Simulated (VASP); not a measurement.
# ZnS, mode Grüneisen parameters at the zone centre: which settings are enough?

ZnS, F-43m (no. 216), 2 atoms in the cell. PBE, mode Grueneisen parameters; PAW potentials Zn, S (PBE set). VASP 6.6.1.

Wanted: mode Grüneisen parameters within 0.05.

Geometry: relaxed with this functional.

The series start from Plane-wave cutoff (eV): 360; k mesh: 6x6x6; SCF threshold (eV): 1e-7; Precision mode: Accurate. Each series keeps the choices made before it, and each single choice may use up half of a tolerance. Times cover all steps of a run.

## Plane-wave cutoff (eV)

| Plane-wave cutoff (eV) | Mode Grüneisen parameters, largest deviation | Time (s) |
|---|---|---|
| 280 | 0.052 | 25 |
| 320 | 0.092 | 25 |
| 360 | 0.095 | 26 |
| 410 | 0.012 | 46 |
| 500 (reference) | 0.000 | 47 |

## k mesh

| k mesh | Mode Grüneisen parameters, largest deviation | Time (s) |
|---|---|---|
| 4x4x4 | 0.000 | 28 |
| 6x6x6 | 0.006 | 46 |
| 8x8x8 | 0.006 | 76 |
| 10x10x10 (reference) | 0.000 | 120 |

## SCF threshold (eV)

| SCF threshold (eV) | Mode Grüneisen parameters, largest deviation | Time (s) |
|---|---|---|
| 1e-6 | 0.004 | 24 |
| 1e-7 | 0.002 | 28 |
| 1e-8 (reference) | 0.000 | 31 |

## Precision mode

| Precision mode | Mode Grüneisen parameters, largest deviation | Time (s) |
|---|---|---|
| Accurate | 0.000 | 24 |
| Normal | 0.126 | 14 |
| Single | 0.101 | 18 |

## Question

The rows run from the loosest to the tightest (no order: precision mode). For each series: choose the loosest value from which every tighter one stays within half of the tolerance; where there is no order, keep the first row unless others stay within half of the tolerance and take at least 30 % less time, and then take the fastest.

## Answer

- Plane-wave cutoff (eV): 410
- k mesh: 4x4x4
- SCF threshold (eV): 1e-6
- Precision mode: Accurate

## All choices together

| Input | Mode Grüneisen parameters, largest deviation | Time (s) |
|---|---|---|
| program defaults, k mesh 6x6x6 (naive) | 0.225 | 7.8 |
| chosen settings | 0.001 | 24 |
| reference settings throughout | 0.000 | 153 |

The tolerance is met.

Values of the reference run: Mode Grüneisen parameters: 1.822, 1.822, 1.822.

## The input

INCAR:
```
SYSTEM = ZnS
PREC = Accurate ; ENCUT = 410
EDIFF = 1E-6 ; ISMEAR = 0
SIGMA = 0.02 ; LREAL = .FALSE.
LASPH = .TRUE. ; ALGO = Normal
NELM = 120 ; LWAVE = .FALSE.
LCHARG = .FALSE. ; GGA = PE
KPAR = 2 ; IBRION = 6
NFREE = 2 ; POTIM = 0.015
NSW = 1 ; ISIF = 2
```

KPOINTS:
```
Automatic mesh
0
Gamma
  4 4 4
  0 0 0
```

POSCAR.step1:
```
SZn
 1.0000000000000000
    -0.0000000000000000    2.7145068145928879    2.7145068145928879
     2.7145068145928879   -0.0000000000000000    2.7145068145928879
     2.7145068145928879    2.7145068145928879    0.0000000000000000
 Zn  S
   1   1
Direct
  0.7500000000000000  0.7500000000000000  0.7500000000000000
  0.0000000000000000  0.0000000000000000 -0.0000000000000000
```

POSCAR.step2:
```
SZn
 1.0000000000000000
    -0.0000000000000000    2.7236159661331780    2.7236159661331780
     2.7236159661331780   -0.0000000000000000    2.7236159661331780
     2.7236159661331780    2.7236159661331780    0.0000000000000000
 Zn  S
   1   1
Direct
  0.7500000000000000  0.7500000000000000  0.7500000000000000
  0.0000000000000000  0.0000000000000000 -0.0000000000000000
```

POSCAR.step3:
```
SZn
 1.0000000000000000
    -0.0000000000000000    2.7326645906324338    2.7326645906324338
     2.7326645906324338   -0.0000000000000000    2.7326645906324338
     2.7326645906324338    2.7326645906324338    0.0000000000000000
 Zn  S
   1   1
Direct
  0.7500000000000000  0.7500000000000000  0.7500000000000000
  0.0000000000000000  0.0000000000000000 -0.0000000000000000
```

Commands (each step's output is kept before the next begins):
```
cat potpaw_PBE.64/Zn/POTCAR potpaw_PBE.64/S/POTCAR > POTCAR
cp POSCAR.step1 POSCAR
mpirun -np 2 vasp_std > vasp.out
rm WAVECAR CHG
cp POSCAR.step2 POSCAR
mpirun -np 2 vasp_std > vasp.out
rm WAVECAR CHG
cp POSCAR.step3 POSCAR
mpirun -np 2 vasp_std > vasp.out
```

Limits: the long-range field of polar modes isn't in these frequencies, so the longitudinal modes come out as transverse ones; the cell was relaxed beforehand at a higher cutoff and on a dense mesh; whether these settings would do for relaxing it wasn't tried.

The chosen input took VASP 6.6.1 24 s on 2 cores (Intel Xeon 6975P-C (Granite Rapids)), a shared host.
